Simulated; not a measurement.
# PtPb4: a short molecular-dynamics run, part 2 of 2

Aim: set PtPb4 (a distorted structure, 10 atoms, not relaxed) in motion for 20 steps of 2 fs at constant energy, with velocities drawn for 900 K, and see how temperature, energy and positions respond.

DFT LDA, plane waves, PAW, scalar-relativistic, no spin polarisation.

### Step 4. What the atoms did

Every step; energies are changes from step 0; msd is the mean square displacement from the start, the centre of mass held:

```csv
time (fs),T (K),potential energy change (meV/atom),total energy change (meV/atom),msd Pb (Å²),msd Pt (Å²)
0.0,900,0.0,0.00,0.000,0.000
2.0,903,-0.4,0.00,0.000,0.000
4.0,907,-0.8,0.00,0.000,0.000
6.0,911,-1.2,0.00,0.000,0.000
8.0,914,-1.7,0.00,0.001,0.000
10.0,919,-2.2,0.00,0.001,0.000
12.0,923,-2.7,0.00,0.002,0.000
14.0,928,-3.2,0.00,0.002,0.001
16.0,933,-3.9,0.00,0.003,0.001
18.0,939,-4.5,0.00,0.004,0.001
20.0,945,-5.2,0.00,0.005,0.001
22.0,951,-5.9,0.00,0.006,0.001
24.0,958,-6.7,0.00,0.007,0.001
26.0,964,-7.5,0.00,0.008,0.002
28.0,971,-8.2,0.00,0.009,0.002
30.0,977,-9.0,0.00,0.011,0.002
32.0,984,-9.7,0.00,0.012,0.003
34.0,989,-10.4,-0.01,0.014,0.003
36.0,994,-11.0,-0.01,0.015,0.004
38.0,998,-11.4,-0.01,0.017,0.004
40.0,1001,-11.8,-0.01,0.019,0.005
```

time (fs), T (K) and a bar:
```
      0.0        900 
      2.0        903 #
      4.0        907 ##
      6.0        911 ###
      8.0        914 ####
     10.0        919 ######
     12.0        923 #######
     14.0        928 ########
     16.0        933 ##########
     18.0        939 ###########
     20.0        945 #############
     22.0        951 ###############
     24.0        958 #################
     26.0        964 ###################
     28.0        971 #####################
     30.0        977 #######################
     32.0        984 #########################
     34.0        989 ##########################
     36.0        994 ############################
     38.0        998 #############################
     40.0       1001 ##############################
```

Pair distribution over the second half of the run:

```csv
r (Å),g Pb–Pt
0.68,0.00
0.84,0.00
1.00,0.00
1.16,0.00
1.32,0.00
1.48,0.00
1.64,0.00
1.80,0.00
1.96,0.00
2.12,0.00
2.28,0.00
2.44,0.52
2.60,1.04
2.76,6.42
2.92,7.99
```

### Step 5. Frames from the trajectory

Positions (Å) and forces (eV/Å):

```xyz
10
Lattice="6.496 0.049 0.053 0.049 6.623 -0.042 0.047 -0.037 5.990" Properties=species:S:1:pos:R:3:forces:R:3 pbc="T T T" time_fs=4.0 T=907 dE=-0.0081
Pb    1.239    4.301    1.532    0.032    0.578   -0.198
Pb    2.173    1.127    1.430   -0.381   -0.171    0.193
Pb    5.460    2.266    1.603   -0.013   -0.272    0.271
Pb    4.436    5.608    1.457   -0.732   -0.790    0.911
Pb    1.087    2.207    4.400    0.055   -0.445    0.327
Pb    2.095    5.398    4.475    0.327    0.031    0.129
Pb    5.401    4.563    4.547   -0.259   -0.196   -0.542
Pb    4.322    1.203    4.636    0.691   -1.241   -1.217
Pt    6.441    6.607    0.109    1.173    0.739   -0.434
Pt    3.389    3.200    0.018   -0.894    1.765    0.558
10
Lattice="6.496 0.049 0.053 0.049 6.623 -0.042 0.047 -0.037 5.990" Properties=species:S:1:pos:R:3:forces:R:3 pbc="T T T" time_fs=10.0 T=919 dE=-0.0216
Pb    1.233    4.326    1.521    0.056    0.503   -0.159
Pb    2.154    1.131    1.418   -0.267   -0.214    0.284
Pb    5.471    2.269    1.601   -0.027   -0.315    0.313
Pb    4.432    5.591    1.465   -0.686   -0.664    0.808
Pb    1.113    2.197    4.413   -0.076   -0.366    0.250
Pb    2.096    5.407    4.472    0.328   -0.003    0.095
Pb    5.394    4.555    4.538   -0.190   -0.166   -0.489
Pb    4.312    1.207    4.652    0.830   -1.412   -1.340
Pt    6.445    6.602    0.103    1.000    0.698   -0.398
Pt    3.395    3.196    0.026   -0.969    1.938    0.636
10
Lattice="6.496 0.049 0.053 0.049 6.623 -0.042 0.047 -0.037 5.990" Properties=species:S:1:pos:R:3:forces:R:3 pbc="T T T" time_fs=16.0 T=933 dE=-0.0386
Pb    1.228    4.352    1.509    0.074    0.421   -0.112
Pb    2.135    1.134    1.405   -0.146   -0.245    0.377
Pb    5.481    2.272    1.599   -0.049   -0.350    0.342
Pb    4.427    5.573    1.474   -0.620   -0.533    0.690
Pb    1.138    2.186    4.427   -0.203   -0.282    0.165
Pb    2.097    5.415    4.469    0.328   -0.038    0.053
Pb    5.387    4.547    4.528   -0.117   -0.131   -0.425
Pb    4.303    1.207    4.666    0.943   -1.525   -1.412
Pt    6.450    6.599    0.096    0.800    0.646   -0.360
Pt    3.399    3.195    0.035   -1.008    2.037    0.681
10
Lattice="6.496 0.049 0.053 0.049 6.623 -0.042 0.047 -0.037 5.990" Properties=species:S:1:pos:R:3:forces:R:3 pbc="T T T" time_fs=20.0 T=945 dE=-0.0521
Pb    1.225    4.369    1.502    0.083    0.362   -0.076
Pb    2.122    1.137    1.397   -0.060   -0.257    0.440
Pb    5.489    2.274    1.598   -0.070   -0.367    0.355
Pb    4.423    5.561    1.481   -0.569   -0.445    0.608
Pb    1.154    2.178    4.436   -0.285   -0.225    0.105
Pb    2.098    5.420    4.467    0.327   -0.063    0.022
Pb    5.382    4.541    4.520   -0.069   -0.106   -0.378
Pb    4.297    1.206    4.674    1.001   -1.559   -1.428
Pt    6.455    6.597    0.091    0.655    0.607   -0.336
Pt    3.401    3.196    0.041   -1.014    2.054    0.687
10
Lattice="6.496 0.049 0.053 0.049 6.623 -0.042 0.047 -0.037 5.990" Properties=species:S:1:pos:R:3:forces:R:3 pbc="T T T" time_fs=24.0 T=958 dE=-0.0670
Pb    1.221    4.387    1.494    0.090    0.300   -0.037
Pb    2.108    1.139    1.390    0.030   -0.263    0.505
Pb    5.496    2.276    1.597   -0.095   -0.381    0.363
Pb    4.418    5.548    1.488   -0.514   -0.357    0.526
Pb    1.171    2.171    4.445   -0.363   -0.166    0.041
Pb    2.099    5.426    4.466    0.325   -0.090   -0.013
Pb    5.378    4.535    4.513   -0.020   -0.082   -0.327
Pb    4.293    1.204    4.680    1.045   -1.558   -1.417
Pt    6.460    6.596    0.086    0.505    0.566   -0.315
Pt    3.402    3.199    0.048   -1.002    2.031    0.673
10
Lattice="6.496 0.049 0.053 0.049 6.623 -0.042 0.047 -0.037 5.990" Properties=species:S:1:pos:R:3:forces:R:3 pbc="T T T" time_fs=30.0 T=977 dE=-0.0900
Pb    1.216    4.414    1.482    0.094    0.200    0.030
Pb    2.089    1.141    1.379    0.173   -0.257    0.606
Pb    5.506    2.277    1.597   -0.143   -0.393    0.365
Pb    4.411    5.529    1.499   -0.426   -0.226    0.407
Pb    1.195    2.159    4.459   -0.472   -0.076   -0.059
Pb    2.101    5.434    4.463    0.321   -0.134   -0.069
Pb    5.370    4.527    4.501    0.050   -0.046   -0.246
Pb    4.288    1.199    4.689    1.085   -1.490   -1.356
Pt    6.468    6.595    0.078    0.272    0.504   -0.291
Pt    3.403    3.206    0.060   -0.955    1.919    0.614
10
Lattice="6.496 0.049 0.053 0.049 6.623 -0.042 0.047 -0.037 5.990" Properties=species:S:1:pos:R:3:forces:R:3 pbc="T T T" time_fs=36.0 T=994 dE=-0.1096
Pb    1.211    4.441    1.470    0.092    0.091    0.105
Pb    2.069    1.144    1.369    0.325   -0.233    0.710
Pb    5.516    2.278    1.597   -0.202   -0.396    0.358
Pb    4.402    5.509    1.511   -0.335   -0.095    0.295
Pb    1.218    2.147    4.473   -0.569    0.014   -0.165
Pb    2.104    5.441    4.460    0.316   -0.184   -0.130
Pb    5.363    4.518    4.489    0.118   -0.015   -0.161
Pb    4.285    1.192    4.695    1.097   -1.352   -1.249
Pt    6.476    6.595    0.069    0.038    0.444   -0.278
Pt    3.401    3.217    0.073   -0.881    1.725    0.515
10
Lattice="6.496 0.049 0.053 0.049 6.623 -0.042 0.047 -0.037 5.990" Properties=species:S:1:pos:R:3:forces:R:3 pbc="T T T" time_fs=40.0 T=1001 dE=-0.1179
Pb    1.208    4.460    1.463    0.087    0.014    0.160
Pb    2.057    1.145    1.363    0.432   -0.208    0.781
Pb    5.523    2.279    1.598   -0.248   -0.393    0.349
Pb    4.397    5.495    1.520   -0.274   -0.007    0.226
Pb    1.233    2.139    4.482   -0.626    0.075   -0.238
Pb    2.106    5.446    4.458    0.311   -0.219   -0.171
Pb    5.359    4.512    4.481    0.160    0.001   -0.102
Pb    4.283    1.185    4.697    1.093   -1.229   -1.160
Pt    6.482    6.595    0.063   -0.116    0.407   -0.277
Pt    3.399    3.226    0.082   -0.820    1.559    0.431
```

### Step 6. What came out

The summary covers parts 1 to 2.

```
                             quantity                           value
                               length                20 steps of 2 fs
     temperature, first and last step                  900 and 1001 K
             temperature, second half  mean 976 K, from 945 to 1001 K
        potential energy, second half      -9 meV/atom from the start
   largest change of the total energy                   0.01 meV/atom
mean square displacement, second half           Pb 0.011, Pt 0.003 Å²
```

The temperature starts at 900 K and averages 976 K in the second half, where it still rises, from 945 to 1001 K; the start was no minimum (force components up to 1.6 eV/Å), and the potential energy that it sheds (9 meV/atom) turns into motion. The total energy strays from its start by at most 0.01 meV/atom, under 0.1 % of the mean kinetic energy, so a step of 2 fs is short enough over this time. The farthest move is 0.20 Å, against a mean nearest distance of 2.8 Å at the start: no atom has changed site so far. Averages from a run of 40 fs with 10 atoms are rough. The k-mesh is coarse for this cell.

The run behind this (10 atoms in its input) took 5.5 min (wall time) on 2 threads (processor not recorded). The command was `dft run input.yaml --threads 2 --pin off --max-ram 2560MiB --backend cpu --events-out ev --progress --plain --runs-dir out`. The program was a development build.
